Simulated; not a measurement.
## Phonon-limited resistivity of TiAl2 in the C11b ordering

How good a conductor is TiAl2 in the C11b ordering when only phonons scatter, and how much computing does the answer need?

Main program and level: unnamed code; DFT PBE, scalar-relativistic, plane waves, PAW, in the first sound run; inputs show where later runs differ.

The structure was built from a prototype and need not be the compound's stable phase.

## Step 1: The starting structure

Symmetry: I4/mmm, No. 139, tetragonal system. The conventional cell has a = 3.237 Å, b = 3.237 Å, c = 9.710 Å, α = 90.00°, β = 90.00°, γ = 90.00°. Nearest to Ti lie 8 Al at 2.80 Å. Nearest to Al lie 4 Al at 2.80 Å and 4 Ti at 2.80 Å. Farther neighbours are not listed.

## Step 2: Relaxing cell and atoms

Lattice constant and positions set the bands and the force constants, so the cell is relaxed first.

input.yaml

```yaml
crystal:
  lattice:
    - [3.23681, 0.0, 0.0]
    - [0.0, 3.23681, 0.0]
    - [1.61841, 1.61841, 4.85522]
  atoms:
    - { symbol: Ti, position: [0.0, 0.0, 0.0] }
    - { symbol: Al, position: [0.66666667, 0.66666667, 0.66666667] }
    - { symbol: Al, position: [0.33333333, 0.33333333, 0.33333333] }
kpoints:
  mp_grid: { grid: [10, 10, 10] }
hamiltonian:
  xc: pbe
scf:
  occupations: { method: gaussian, width: 0.1 }
output:
  forces: true
  stress: true
  eigenvalues: true
  write_density: true
  write_potential: true
  elf: true
  volumetric_format: npy
relax:
  adjacent_minimum: "off"
  f_tol: 0.005
  max_steps: 80
  cell: { stress_tol: 0.05 }
```

The run is started by

```bash
> dft run input.yaml --threads 4 --pin off --max-ram 8192MiB --backend cpu --events-out ev --progress --plain --runs-dir out
```

Numbers of over 12 decimals in the logs are rounded to 6 here.

The log of the run:

```text
Engine: dft, aarch64-unknown-linux-gnu
Pseudopotentials: kind: paw
Pseudopotential: Ti, paw, valence charge 12, recommended cutoff 420 eV (normal), Ti.paw
Pseudopotential: Al, paw, valence charge 3, recommended cutoff 420 eV (normal), Al.paw
Functional definition: PBE
  parameter kappa = 0.804
  parameter beta = 0.066725
  exchange = pbe_x(kappa = kappa, mu = beta*pi^2/3)
  correlation = pbe_c(beta = beta)
Crystal: 3 atoms, lattice volume = 50.868 Å³
Basis set: ecut = 420 eV, 989 PW (Γ), exchange–correlation on 48×48×72 points (8 copies of the dense FFT grid, shifted against one another)
Bands: 13, of which v1, the nominal top of the filled ones, is band 9 counted from 1 (8 counted from 0)
Symmetry: 16 space group operations
Space group: I4/mmm (ITA 139), of the structure as read, at distance tolerance 3.7e-5 Å
k-points: 102 of 1000
Non-local potential: Ti, projectors of the file, l = 0: 3, l = 1: 2, l = 2: 3, l = 3: 1
Non-local potential: Al, projectors of the file, l = 0: 2, l = 1: 2, l = 2: 1
PAW form: soft (Blöchl's): semilocal exchange-correlation on the pseudo side does not see the compensation charge
PAW one-centre angular grid: Ti, 590 points (default); XC on 64 Gauss nodes
PAW one-centre angular grid: Al, 110 points (default); XC on 64 Gauss nodes
Initial density: superposition of atomic densities (neutral atoms: chi_scale 0, normalization atom), corrected by the library's trained network
Initial wavefunctions: pseudopotential atomic-orbital guess
Functional: x = pbe(κ = 0.804, μ = 0.219515), c = pbe(β = 0.066725)
SCF iter   1: F=—  HF=-3575.229340 eV  |F-HF|=—  |Δ(HF+E_count)|=         —  Δρ=6.20e-3  dr2=4.17e-2  ethr=1.77e-3  ⟨swp⟩=5.2  Hψ=7197  notcnv=0
preconditioner: auto → Kerker (q_TF=auto, 2.295 Å⁻¹)  [metal: Δε(μ)=0.015 eV  Ē_g=4.811 eV  σ=0.100 eV  W_gap=0.08  n_scr=10 (ndim 8)  ℏωp=16.5 eV  f_vac=0.000  D(μ)=2.67/eV (n_scr^D=32)]
SCF iter   2: F=—  HF=-3575.224968 eV  |F-HF|=—  |Δ(HF+E_count)|=   4.37e-3  Δρ=2.92e-3  dr2=1.06e-2  ethr=2.32e-4  ⟨swp⟩=1.0  Hψ=2142  notcnv=0
SCF iter   3: F=—  HF=-3575.223299 eV  |F-HF|=—  |Δ(HF+E_count)|=   1.67e-3  Δρ=4.01e-4  dr2=2.16e-4  ethr=5.88e-5  ⟨swp⟩=1.7  Hψ=1509  notcnv=0
SCF iter   4: F=—  HF=-3575.223250 eV  |F-HF|=—  |Δ(HF+E_count)|=   4.89e-5  Δρ=1.13e-4  dr2=6.27e-6  ethr=1.20e-6  ⟨swp⟩=2.1  Hψ=1674  notcnv=0
SCF iter   5: F=—  HF=-3575.223189 eV  |F-HF|=—  |Δ(HF+E_count)|=   6.11e-5  Δρ=1.85e-5  dr2=1.62e-7  ethr=3.48e-8  ⟨swp⟩=2.5  Hψ=1881  notcnv=0
SCF iter   6: F=-3575.223189 eV  HF=-3575.223189 eV  |F-HF|=2.04e-9  |Δ(HF+E_count)|=   3.07e-8  Δρ=3.36e-6  dr2=3.90e-9  ethr=5.56e-10  ⟨swp⟩=7.2  Hψ=7013  notcnv=0
SCF 1 converged in 6 iterations: F = -3575.223189 eV  dr2 = 3.90e-9
  greatest PAW one-centre occupation: 0.999 electrons in one spin orbital (limit 2), on the Ti atom at site 0 (counted from 0), in its partial waves of l = 0
relax step   1: F+E_penalty+E_count = -3575.22318882 eV  Δ(F+E_penalty+E_count) = +0.000e0 eV  max|allowed force component| = 1.499e-1 eV/Å  Δτ_max = 0.0000 Å  P = -3.928 GPa  Ω = 50.868 Å³  (6 SCF iters, dr2 threshold 1.00e-7 eV, accepted)
Crystal: 3 atoms, lattice volume = 47.787 Å³
Basis set: ecut = 420 eV, 957 PW (Γ), exchange–correlation on 48×48×72 points (8 copies of the dense FFT grid, shifted against one another)
Initial density: handed on by an earlier stage of this run
Initial wavefunctions: those handed on with the density
iter 1 solved again at ethr=7.11e-5 eV; its pass at ethr=3.10e-3 eV (dr2=1.28e-2 eV) is discarded
SCF iter   1: F=—  HF=-3575.356396 eV  |F-HF|=—  |Δ(HF+E_count)|=         —  Δρ=5.39e-3  dr2=1.32e-2  ethr=7.11e-5  ⟨swp⟩=1.0  Hψ=9012  notcnv=0
preconditioner: auto → Kerker (q_TF=auto, 2.319 Å⁻¹)  [metal: Δε(μ)=0.006 eV  Ē_g=5.108 eV  σ=0.100 eV  W_gap=0.03  n_scr=10 (ndim 8)  ℏωp=17.0 eV  f_vac=0.000  D(μ)=1.88/eV (n_scr^D=12)]
SCF iter   2: F=—  HF=-3575.353463 eV  |F-HF|=—  |Δ(HF+E_count)|=   2.93e-3  Δρ=2.99e-3  dr2=4.72e-3  ethr=7.11e-5  ⟨swp⟩=1.0  Hψ=1326  notcnv=0
SCF iter   3: F=—  HF=-3575.352223 eV  |F-HF|=—  |Δ(HF+E_count)|=   1.24e-3  Δρ=4.57e-4  dr2=1.24e-4  ethr=2.62e-5  ⟨swp⟩=2.5  Hψ=1767  notcnv=0
SCF iter   4: F=—  HF=-3575.352181 eV  |F-HF|=—  |Δ(HF+E_count)|=   4.20e-5  Δρ=8.67e-5  dr2=3.17e-6  ethr=6.91e-7  ⟨swp⟩=2.4  Hψ=1884  notcnv=0
SCF iter   5: F=—  HF=-3575.352181 eV  |F-HF|=—  |Δ(HF+E_count)|=   4.02e-7  Δρ=2.39e-5  dr2=3.39e-7  ethr=1.76e-8  ⟨swp⟩=2.1  Hψ=2212  notcnv=0
SCF iter   6: F=-3575.352181 eV  HF=-3575.352181 eV  |F-HF|=1.69e-9  |Δ(HF+E_count)|=   4.46e-8  Δρ=3.22e-6  dr2=4.22e-9  ethr=1.67e-9  ⟨swp⟩=8.1  Hψ=8378  notcnv=0
SCF 2 converged in 6 iterations: F = -3575.352181 eV  dr2 = 4.22e-9
relax step   2: F+E_penalty+E_count = -3575.35218061 eV  Δ(F+E_penalty+E_count) = -1.290e-1 eV  max|allowed force component| = 1.120e-1 eV/Å  Δτ_max = 0.0219 Å  P = +1.550 GPa  Ω = 47.787 Å³  energy of the carried Pulay correction = +8.956e-4 eV  (6 SCF iters, dr2 threshold 3.00e-7 eV, accepted)
Crystal: 3 atoms, lattice volume = 48.404 Å³
Basis set: ecut = 420 eV, 949 PW (Γ), exchange–correlation on 48×48×72 points (8 copies of the dense FFT grid, shifted against one another)
iter 1 solved again at ethr=3.29e-5 eV; its pass at ethr=3.10e-3 eV (dr2=5.92e-3 eV) is discarded
SCF iter   1: F=—  HF=-3575.379563 eV  |F-HF|=—  |Δ(HF+E_count)|=         —  Δρ=2.97e-3  dr2=6.10e-3  ethr=3.29e-5  ⟨swp⟩=1.0  Hψ=9136  notcnv=0
preconditioner: auto → Kerker (q_TF=auto, 2.314 Å⁻¹)  [metal: Δε(μ)=0.013 eV  Ē_g=5.026 eV  σ=0.100 eV  W_gap=0.07  n_scr=10 (ndim 8)  ℏωp=16.9 eV  f_vac=0.000  D(μ)=2.25/eV (n_scr^D=20)]
SCF iter   2: F=—  HF=-3575.378780 eV  |F-HF|=—  |Δ(HF+E_count)|=   7.83e-4  Δρ=1.72e-3  dr2=1.98e-3  ethr=3.29e-5  ⟨swp⟩=1.0  Hψ=1326  notcnv=0
SCF iter   3: F=—  HF=-3575.378388 eV  |F-HF|=—  |Δ(HF+E_count)|=   3.92e-4  Δρ=2.62e-4  dr2=3.96e-5  ethr=1.10e-5  ⟨swp⟩=2.0  Hψ=1687  notcnv=0
SCF iter   4: F=—  HF=-3575.378395 eV  |F-HF|=—  |Δ(HF+E_count)|=   6.93e-6  Δρ=5.26e-5  dr2=1.77e-6  ethr=2.20e-7  ⟨swp⟩=2.4  Hψ=2131  notcnv=0
iter 5 did not close the SCF: its close was put off for the readings that it lacked (scf_convergence_deferred on its scf_iter line)
SCF iter   5: F=-3575.378395 eV  HF=-3575.378395 eV  |F-HF|=1.77e-8  |Δ(HF+E_count)|=   2.90e-7  Δρ=1.31e-5  dr2=5.89e-8  ethr=9.85e-9  ⟨swp⟩=2.4  Hψ=2054  notcnv=0
SCF iter   6: F=-3575.378395 eV  HF=-3575.378395 eV  |F-HF|=9.61e-10  |Δ(HF+E_count)|=   6.57e-9  Δρ=2.80e-6  dr2=2.97e-9  ethr=3.27e-10  ⟨swp⟩=5.0  Hψ=7547  notcnv=0
SCF 3 converged in 6 iterations: F = -3575.378395 eV  dr2 = 2.97e-9
[...]
relax step  10: F+E_penalty+E_count = -3575.40395427 eV  Δ(F+E_penalty+E_count) = -2.468e-4 eV  max|allowed force component| = 6.030e-2 eV/Å  Δτ_max = 0.0168 Å  P = -0.262 GPa  Ω = 49.028 Å³  energy of the carried Pulay correction = -1.765e-4 eV  (6 SCF iters, dr2 threshold 3.00e-7 eV, accepted)
relax step  11: F+E_penalty+E_count = -3575.40551525 eV  Δ(F+E_penalty+E_count) = -1.561e-3 eV  max|allowed force component| = 1.048e-3 eV/Å  Δτ_max = 0.0101 Å  P = +0.206 GPa  Ω = 48.719 Å³  energy of the carried Pulay correction = -7.928e-5 eV  (6 SCF iters, dr2 threshold 3.00e-7 eV, accepted)
relax step  12: F+E_penalty+E_count = -3575.40484407 eV  Δ(F+E_penalty+E_count) = +6.712e-4 eV  max|allowed force component| = 2.154e-2 eV/Å  Δτ_max = 0.0006 Å  P = -0.196 GPa  Ω = 48.884 Å³  energy of the carried Pulay correction = -1.182e-4 eV  (6 SCF iters, dr2 threshold 1.59e-7 eV, rejected (line search))
relax step  13: F+E_penalty+E_count = -3575.40562593 eV  Δ(F+E_penalty+E_count) = -1.107e-4 eV  max|allowed force component| = 7.589e-4 eV/Å  Δτ_max = 0.0004 Å  P = -0.008 GPa  Ω = 48.811 Å³  energy of the carried Pulay correction = -1.041e-4 eV  (7 SCF iters, accepted)
relax step  14: F+E_penalty+E_count = -3575.40560811 eV  Δ(F+E_penalty+E_count) = +1.783e-5 eV  max|allowed force component| = 1.250e-2 eV/Å  Δτ_max = 0.0009 Å  P = +0.068 GPa  Ω = 48.778 Å³  energy of the carried Pulay correction = -9.311e-5 eV  (7 SCF iters, rejected (line search))
relax step  15: F+E_penalty+E_count = -3575.40563079 eV  Δ(F+E_penalty+E_count) = -4.857e-6 eV  max|allowed force component| = 4.005e-4 eV/Å  Δτ_max = 0.0001 Å  P = +0.000 GPa  Ω = 48.805 Å³  energy of the carried Pulay correction = -1.019e-4 eV  (6 SCF iters, accepted)
relax step  16: F+E_penalty+E_count = -3575.40628468 eV  Δ(F+E_penalty+E_count) = -6.539e-4 eV  max|allowed force component| = 2.947e-4 eV/Å  Δτ_max = 0.0000 Å  P = +0.027 GPa  Ω = 48.805 Å³  stress off target by 8.11e-2 GPa  SCF on the basis re-selected at this cell (its energy is not comparable with the rows above)  (6 SCF iters)
relax step  17: F+E_penalty+E_count = -3575.40631178 eV  Δ(F+E_penalty+E_count) = -2.710e-5 eV  max|allowed force component| = 1.093e-4 eV/Å  Δτ_max = 0.0005 Å  P = +0.003 GPa  Ω = 48.825 Å³  energy of the carried Pulay correction = -7.510e-6 eV  (6 SCF iters, accepted)
iter 1 solved again at ethr=6.38e-8 eV; its pass at ethr=3.10e-3 eV (dr2=1.15e-5 eV) is discarded
SCF iter   1: F=—  HF=-3575.406420 eV  |F-HF|=—  |Δ(HF+E_count)|=         —  Δρ=3.10e-6  dr2=2.26e-9  ethr=6.38e-8  ⟨swp⟩=2.8  Hψ=10602  notcnv=0
eigensolver tolerance schedule: the retry pair's looser diagonalisation over-reported the residual by 5087.63 of it (diagonalisation noise at 0.12 of the residual, at the tolerance the schedule requests for it); recorded, not acted on — ethr = c·dr2/N_el stays at c = 1.0e-1
SCF iter   2: F=—  HF=-3575.406322 eV  |F-HF|=—  |Δ(HF+E_count)|=   9.78e-5  Δρ=1.54e-6  dr2=4.66e-10  ethr=1.25e-11  ⟨swp⟩=2.4  Hψ=2319  notcnv=0
SCF iter   3: F=—  HF=-3575.406322 eV  |F-HF|=—  |Δ(HF+E_count)|=  4.29e-10  Δρ=1.01e-6  dr2=2.11e-10  ethr=2.59e-12  ⟨swp⟩=1.0  Hψ=1326  notcnv=0
iter 4 did not close the SCF: its close was put off for the readings that it lacked (scf_convergence_deferred on its scf_iter line)
SCF iter   4: F=-3575.406322 eV  HF=-3575.406322 eV  |F-HF|=1.82e-12  |Δ(HF+E_count)|=  3.17e-10  Δρ=7.06e-8  dr2=2.91e-12  ethr=1.17e-12  ⟨swp⟩=2.4  Hψ=1751  notcnv=0
iter 5 did not close the SCF: its close was put off for the readings that it lacked (scf_convergence_deferred on its scf_iter line)
SCF iter   5: F=-3575.406322 eV  HF=-3575.406322 eV  |F-HF|=9.09e-13  |Δ(HF+E_count)|=  9.09e-13  Δρ=2.22e-8  dr2=3.20e-13  ethr=1.00e-12  ⟨swp⟩=1.0  Hψ=1326  notcnv=0
iter 6 did not close the SCF: its close was put off for the readings that it lacked (scf_convergence_deferred on its scf_iter line)
SCF iter   6: F=-3575.406322 eV  HF=-3575.406322 eV  |F-HF|=0.00e0  |Δ(HF+E_count)|=  9.09e-13  Δρ=9.86e-9  dr2=7.08e-14  ethr=1.00e-12  ⟨swp⟩=1.0  Hψ=1326  notcnv=0
iter 7 did not close the SCF: its close was put off for the readings that it lacked (scf_convergence_deferred on its scf_iter line)
SCF iter   7: F=-3575.406322 eV  HF=-3575.406322 eV  |F-HF|=4.55e-13  |Δ(HF+E_count)|=  4.55e-13  Δρ=5.28e-9  dr2=1.85e-14  ethr=1.00e-12  ⟨swp⟩=1.0  Hψ=1326  notcnv=0
SCF iter   8: F=-3575.406322 eV  HF=-3575.406322 eV  |F-HF|=1.82e-12  |Δ(HF+E_count)|=  2.27e-12  Δρ=2.17e-9  dr2=3.48e-15  ethr=1.00e-12  ⟨swp⟩=2.0  Hψ=3559  notcnv=0
SCF 18 converged in 8 iterations: F = -3575.406322 eV  dr2 = 3.48e-15
relax step  18: F+E_penalty+E_count = -3575.40632179 eV  Δ(F+E_penalty+E_count) = -1.002e-5 eV  max|allowed force component| = 1.224e-4 eV/Å  Δτ_max = 0.0000 Å  P = +0.003 GPa  Ω = 48.825 Å³  stress off target by 9.66e-3 GPa  SCF on the basis re-selected at this cell (its energy is not comparable with the rows above)  (8 SCF iters)
basis re-selected at this cell: Δ(F+E_penalty+E_count) = -1.002e-5 eV, ΔP = +0.000 GPa vs the last step (what re-selecting the basis moved, of the pressure what is left beyond the Pulay correction that the steps carried, after the strain that the cell walked since its last selection, with what the two solves' SCF thresholds leave and, on support functions, any second-order correction that the steps lacked; it is no m [...]
SCF converged after 8 iterations
Free energy (F): -3575.406322 eV
Harris-Foulkes:  -3575.406322 eV  (|F-HF|=1.82e-12)
Internal energy: -3575.398220 eV  (E = F + TS)
E sigma→0 (E₀):  -3575.402271 eV
Entropy (-TS):   -0.008102 eV (-2.701 meV/atom)
Fermi energy:    10.086819 eV
--- Per-component energies (eV) ---
  E_band       = -162.640689
  E_kinetic    = 319.485087
  E_local      = -1326.962205  (includes V_loc(G=0)·N_el)
  E_nonlocal   = 29.318108
  E_hartree    = 587.586245
  E_xc         = -177.577364
  E_vxc        = -180.713919  (∫ρ·V_xc dr)
  E_paw        = -1982.856772  (= ΣΔE_a)
  E_vpaw       = -178.940367  (= ΣTr[D̂ρ^β])
  E_aug_tail   = 0.000115  (compensation charges beyond the density's cutoff)
  E_ewald      = -1024.391435
  E_smearing   = -0.008102  (= −TS)
  E_closure    = -0.000000  (closes the sum)
  Σ components = -3575.406322   (vs F -3575.406322, Δ=0.00e0)
--- Forces (eV/Å), atoms counted from 1 ---
  atom   1  Ti    -0.00000000     0.00000000     0.00000000
  atom   2  Al    -0.00000000    -0.00000000    -0.00012235
  atom   3  Al     0.00000000     0.00000000     0.00012235
  max |Σ_I F_I| component: 2.71e-20 eV/Å
--- Stress (GPa, compression-positive) ---
       -0.000346       0.000000       0.000000
        0.000000      -0.000346       0.000000
        0.000000       0.000000       0.009657
  P = ⅓ Tr σ = 0.0030 GPa (0.030 kbar)
--- Band table (eV; the first three rows and the last of 102) ---
  k-point 0: bands = [... 5 lower, 4.5114, 5.3710, 9.3109, 10.5749, 11.6674, 11.6674, 13.1007, 16.0953]
  k-point 1: bands = [... 5 lower, 4.0904, 5.8433, 9.3085, 10.5289, 11.6738, 11.6738, 13.1008, 16.1383]
  k-point 2: bands = [... 5 lower, 3.4806, 6.6057, 9.3021, 10.3850, 11.6910, 11.6910, 13.1009, 16.1219]
  k-point 101: bands = [... 5 lower, 7.4230, 7.6016, 9.0381, 9.1690, 9.6789, 10.0645, 11.7413, 12.4107]
--- Relaxed structure (15 steps of the walk, 13 accepted, 3 SCFs on fresh bases) ---
  F+E_penalty+E_count = -3575.40632179 eV   max|allowed force component| = 1.224e-4 eV/Å   (the final SCF, on the basis selected at the relaxed cell)
  cell:  # Å, volume = 48.8253 Å³
    - [2.901714, -3.8464971133108097e-13, -1.4941207782720856e-6]
    - [-3.8464971128606693e-13, 2.901714, -1.494120778333833e-6]
    - [1.450860, 1.450860, 5.798768]
  atoms:
    - { symbol: Ti, position: [0, 0, 0] }
    - { symbol: Al, position: [0.664839, 0.664839, 0.670322] }
    - { symbol: Al, position: [0.335161, 0.335161, 0.329678] }
```

Wall time 20 s (4 threads of Arm Neoverse V1, shared host); peak memory 0.41 GiB.

Relaxation path:

| step | energy less that of the first step (eV) | largest force component (eV/Å) | pressure (GPa) | volume (Å³) |
| --- | --- | --- | --- | --- |
| 1 | 0.0000 | 0.1499 | -3.93 | 50.87 |
| 2 | -0.1290 | 0.1120 | 1.55 | 47.79 |
| 3 | -0.1552 | 0.1176 | 0.17 | 48.40 |
| 4 | -0.1712 | 0.0003 | 0.36 | 48.39 |
| 5 | -0.1717 | 0.0082 | 0.06 | 48.55 |
| 6 | -0.1717 | 0.0017 | -0.02 | 48.57 |
| 7* | -0.1760 | 0.0008 | 0.12 | 48.57 |
| 8 | -0.1769 | 0.0072 | 0.09 | 48.62 |
| 9 | -0.1805 | 0.0328 | 0.34 | 48.57 |
| 10 | -0.1808 | 0.0603 | -0.26 | 49.03 |
| 11 | -0.1823 | 0.0010 | 0.21 | 48.72 |
| 12 | -0.1817 | 0.0215 | -0.20 | 48.88 |
| 13 | -0.1824 | 0.0008 | -0.01 | 48.81 |
| 14 | -0.1824 | 0.0125 | 0.07 | 48.78 |
| 15 | -0.1824 | 0.0004 | 0.00 | 48.80 |
| 16* | -0.1831 | 0.0003 | 0.03 | 48.80 |
| 17 | -0.1831 | 0.0001 | 0.00 | 48.83 |
| 18* | -0.1831 | 0.0001 | 0.00 | 48.83 |

Relaxation steps marked * repeat the geometry before them on a plane-wave basis chosen anew for their cell, so energy and pressure can jump there. Relaxation steps 12, 14 were tried and not accepted.

The run keeps the 16 symmetry operations that it works with, so distortions that break them were not tested.

| cell as run | before | after | change |
| --- | --- | --- | --- |
| a (Å) | 3.237 | 2.902 | -10.4 % |
| b (Å) | 3.237 | 2.902 | -10.4 % |
| c (Å) | 5.368 | 6.151 | +14.6 % |
| α (°) | 72.45 | 76.36 | +5.4 % |
| β (°) | 72.45 | 76.36 | +5.4 % |
| volume (Å³/atom) | 16.96 | 16.28 | -4.0 % |

The atoms that moved most (Å, as changes of fractional coordinates times the final cell):

| atom | dx | dy | dz | length |
| --- | --- | --- | --- | --- |
| Al3 | 0.000 | 0.000 | -0.021 | 0.021 |
| Al2 | 0.000 | 0.000 | 0.021 | 0.021 |

Final coordinates:

```
Ti Al
1.0
     2.90171    0.00000    0.00000
     0.00000    2.90171    0.00000
     1.45086    1.45086    5.79877
Ti Al
1 2
Cartesian
  0.0000 0.0000 0.0000
  2.9017 2.9017 3.8870
  1.4509 1.4509 1.9117
```

This step gave:

| Property | Result |
| --- | --- |
| pressure | 0.002988 GPa |
| volume per atom | 16.28 Å³ |
| metallic on mesh | yes |
| gap on the k-mesh | 0 eV |

ELF in the ac plane of the cell as run, not the conventional one, at fractional y = 0.335, with atoms of Al within 0.2 Å of it. It is the smooth field of the valence electrons, not physical close to the nuclei.

Values, 24 rows by 15 columns, each cell a mean:
```
0.29 0.27 0.17 0.10 0.10 0.16 0.28 0.39 0.42 0.35 0.23 0.13 0.09 0.12 0.21
0.22 0.23 0.17 0.12 0.11 0.18 0.32 0.45 0.51 0.47 0.34 0.20 0.12 0.11 0.16
0.15 0.16 0.14 0.13 0.15 0.24 0.39 0.53 0.60 0.59 0.51 0.36 0.22 0.15 0.14
0.17 0.16 0.16 0.18 0.24 0.36 0.50 0.61 0.68 0.69 0.64 0.55 0.41 0.29 0.21
0.29 0.25 0.25 0.28 0.35 0.46 0.56 0.64 0.70 0.72 0.70 0.65 0.57 0.46 0.36
0.40 0.36 0.34 0.37 0.43 0.50 0.58 0.63 0.67 0.69 0.69 0.66 0.61 0.55 0.47
0.46 0.41 0.39 0.40 0.44 0.50 0.56 0.61 0.63 0.65 0.65 0.64 0.61 0.57 0.52
0.47 0.43 0.41 0.41 0.43 0.47 0.53 0.57 0.60 0.62 0.62 0.61 0.60 0.57 0.52
0.48 0.45 0.42 0.42 0.43 0.46 0.50 0.54 0.58 0.59 0.60 0.60 0.59 0.56 0.53
0.51 0.48 0.46 0.45 0.46 0.48 0.50 0.53 0.56 0.57 0.58 0.58 0.57 0.56 0.53
0.54 0.53 0.52 0.52 0.52 0.52 0.53 0.54 0.55 0.55 0.55 0.55 0.55 0.55 0.54
0.56 0.56 0.55 0.53 0.52 0.54 0.55 0.56 0.56 0.55 0.53 0.53 0.53 0.54 0.55
0.57 0.54 0.46 0.38 0.34 0.37 0.45 0.53 0.57 0.56 0.54 0.53 0.53 0.54 0.56
0.55 0.44 0.24 0.11 0.07 0.08 0.15 0.30 0.48 0.56 0.57 0.55 0.55 0.56 0.58
0.56 0.34 0.09 0.02 0.08 0.13 0.04 0.05 0.25 0.50 0.60 0.61 0.59 0.60 0.61
0.62 0.40 0.11 0.02 0.19 0.27 0.19 0.03 0.11 0.42 0.62 0.66 0.64 0.65 0.65
0.68 0.56 0.25 0.04 0.08 0.18 0.14 0.03 0.10 0.41 0.65 0.69 0.69 0.68 0.69
0.72 0.70 0.56 0.31 0.12 0.06 0.07 0.10 0.26 0.53 0.69 0.72 0.70 0.69 0.70
0.69 0.70 0.69 0.61 0.48 0.38 0.35 0.40 0.52 0.64 0.70 0.70 0.69 0.67 0.67
0.60 0.62 0.65 0.67 0.66 0.65 0.64 0.65 0.67 0.68 0.67 0.64 0.61 0.59 0.59
0.42 0.44 0.48 0.54 0.60 0.65 0.68 0.68 0.65 0.61 0.55 0.49 0.44 0.42 0.42
0.25 0.25 0.26 0.31 0.40 0.50 0.56 0.58 0.55 0.47 0.37 0.29 0.25 0.24 0.25
0.21 0.18 0.15 0.16 0.22 0.32 0.42 0.47 0.45 0.36 0.24 0.17 0.15 0.17 0.20
0.27 0.22 0.14 0.10 0.12 0.20 0.32 0.40 0.39 0.31 0.19 0.12 0.10 0.14 0.22
```
Columns run along a (2.9 Å), rows up along c (6.2 Å). Atoms in or near the plane, at fractional coordinates: Al at (0.34, 0.33).

[end of part 1 of 6]

[Logs are printed without paths, hosts, clocks, repeated set-up lines and the standing remarks that a program may print on its own settings, such as how far it seeks lower states.]

[Hosts, paths, dates, database ids (printed as entryN), source tags and the programs' standing remarks are cut or masked in the printed files.]
